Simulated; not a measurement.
## Forms of MgSi4N: one energy to predict

Computed with DFT PBE, scalar-relativistic, plane waves, PAW. Settings: cutoff 420 eV, Γ-centred meshes spaced at most about 0.3 Å⁻¹, and about 0.25 Å⁻¹ or finer for metals (2π included), Gaussian smearing. Cells run with spin keep no moment; the others have no spin polarisation.

These are static total energies at zero pressure. Rows are sorted by volume; energies count from the lowest form computed. Coordination counts Mg or Si atoms around N (for each partner element, those within 1.25 times its shortest distance or 1.15 times the sum of covalent radii, where it is the nearest in units of that sum or under 1.3; the shortest distance is added where it is long for a bond).

```
row    form    source  atoms    coordination  V (Å³/atom)  gap on mesh (eV)  ΔE (meV/atom)
  1  P6/mmm  invented      6  N 2 from 2.8 Å         14.5                 0              0
  2   F-43m  invented      6  N 4 from 3.1 Å         14.6                 0              ?
  3    Cmmm  invented      6  N 4 from 2.5 Å         16.6                 0            318
  4   P-43m  invented      6             N 4         19.6                 0            115
  5  P6/mmm  invented      6             N 2         26.3                 0             24
```

The cell of row 2:

```
CELL_PARAMETERS angstrom
0.00000 3.52343 3.52343
3.52343 0.00000 3.52343
3.52343 3.52343 0.00000
ATOMIC_POSITIONS crystal
Mg 0.00000 0.00000 0.00000
Si 0.37551 0.37551 0.87348
Si 0.37551 0.87348 0.37551
Si 0.37551 0.37551 0.37551
Si 0.87348 0.37551 0.37551
N 0.75000 0.75000 0.75000
```

**Question.** How far above the lowest form does the open row lie?

**Answer.** 188 meV/atom, which puts it above row 4 and below row 3. The shortest distance is 2.48 Å (Si–Si) in row 2 and 2.36 Å (Si–Si) in the lowest form (row 1). Row 2 holds Si–Si bonds in all directions (shortest 2.48 Å); the lowest form (row 1) holds Si–Si nets (shortest 2.36 Å).

An observed structure of this formula, if there is one, may be missing.

Cells relaxed within their symmetry can be saddle points. Some types were kept out of the candidates beforehand, so the set may lack a known form.
